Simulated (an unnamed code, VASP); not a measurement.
**CdO2: VASP beside the unnamed code**

File POSCAR:

```
CdO2
1.0
    4.3792366602      0.0000000000      0.0000000000
    0.0000000000      4.3792366602      0.0000000000
    0.0000000000      0.0000000000      4.3792366602
Cd O
2 4
Direct
    0.0000000000      0.0000000000      0.0000000000
    0.5000000000      0.5000000000      0.5000000000
    0.2500000000      0.2500000000      0.2500000000
    0.2500000000      0.7500000000      0.7500000000
    0.7500000000      0.7500000000      0.2500000000
    0.7500000000      0.2500000000      0.7500000000
```

Contents of INCAR.step1:

```
SYSTEM = CdO2
  PREC = Accurate
  ENCUT = 600
  ISMEAR = 0
  SIGMA = 0.1
  LREAL = .False.
  LASPH = .True.
  NELM = 100
  GGA = PE
  ALGO = Normal
  EDIFF = 1E-4
  LWAVE = .True.
  LCHARG = .False.
```

INCAR.step2

```
SYSTEM = CdO2
  PREC = Accurate
  ENCUT = 600
  EDIFF = 1E-6
  ISMEAR = 0
  SIGMA = 0.1
  LREAL = .False.
  LASPH = .True.
  NELM = 100
  ALGO = Normal
  ISIF = 3
  LWAVE = .False.
  LCHARG = .False.
  METAGGA = R2SCAN
  LMIXTAU = .True.
  IBRION = 2
  NSW = 90
  EDIFFG = -0.04
  ISTART = 1
```

KPOINTS

```
regular mesh
0
Gamma
  4 4 4
  0 0 0
```

Input for the unnamed code:

```yaml
crystal:
  lattice:
    - [4.3792366602, 0.0, 0.0]
    - [0.0, 4.3792366602, 0.0]
    - [0.0, 0.0, 4.3792366602]
  atoms:
    - { symbol: Cd, position: [0.0, 0.0, 0.0] }
    - { symbol: Cd, position: [0.5, 0.5, 0.5] }
    - { symbol: O, position: [0.25, 0.25, 0.25] }
    - { symbol: O, position: [0.25, 0.75, 0.75] }
    - { symbol: O, position: [0.75, 0.75, 0.25] }
    - { symbol: O, position: [0.75, 0.25, 0.75] }
basis:
  ecutwfc: 500
kpoints:
  mp_grid: { grid: [4, 4, 4] }
hamiltonian:
  xc: r2scan
scf:
  occupations: { method: gaussian, width: 0.1 }
  lower_state_search: "off"
output:
  forces: true
  stress: true
  eigenvalues: true
relax:
  adjacent_minimum: "off"
  f_tol: 0.04
  max_steps: 70
  cell: { stress_tol: 0.4 }
```

Alike in both runs: task relaxation of cell and atoms; functional r2SCAN; k mesh 4 × 4 × 4; occupations gaussian, width 0.1 eV; no spin polarisation.

```csv
,VASP,unnamed code
version,VASP 6.6.1,unnamed code
potentials or method,"VASP PAW PBE potentials, release 64 (Cd, O)","scalar-relativistic, plane waves, PAW"
plane-wave cutoff (eV),600,500
valence electrons in the cell,48,64
```

|  | VASP | unnamed code | unnamed code less VASP |
| --- | --- | --- | --- |
| gap on the k mesh at the Fermi level, each at its own relaxed structure (eV) | none | none | - |
| relaxed volume (Å³/atom) | 17.42 | 17.10 | -0.319 |
| relaxed cell length with the largest relative difference (Å) | 4.710 | 4.681 | -0.0290 |
| energy change over the relaxation (meV/atom) | -228 | -179 | +48.9 |

A gap of «none» marks a metal or a gap that the smearing closes. The two sets of potentials don't hold the same shells in valence.

Caveats: the volume moved by over 15 %; the PAW data sets were made with another functional, which shifts forces and pressure a little (VASP).

Time and hardware:

- unnamed code: 109 s of wall time on 1 thread (processor not recorded), started by `dft run input.yaml --threads 1 --pin off --max-ram 2560MiB --backend cpu --events-out ev --progress --plain --runs-dir out`.

Each run was timed once on a host shared with other jobs, which can slow it. The unnamed code's time covers its whole relaxation, of 5 steps. The unnamed code was a development build. These times show the scale of the cost.
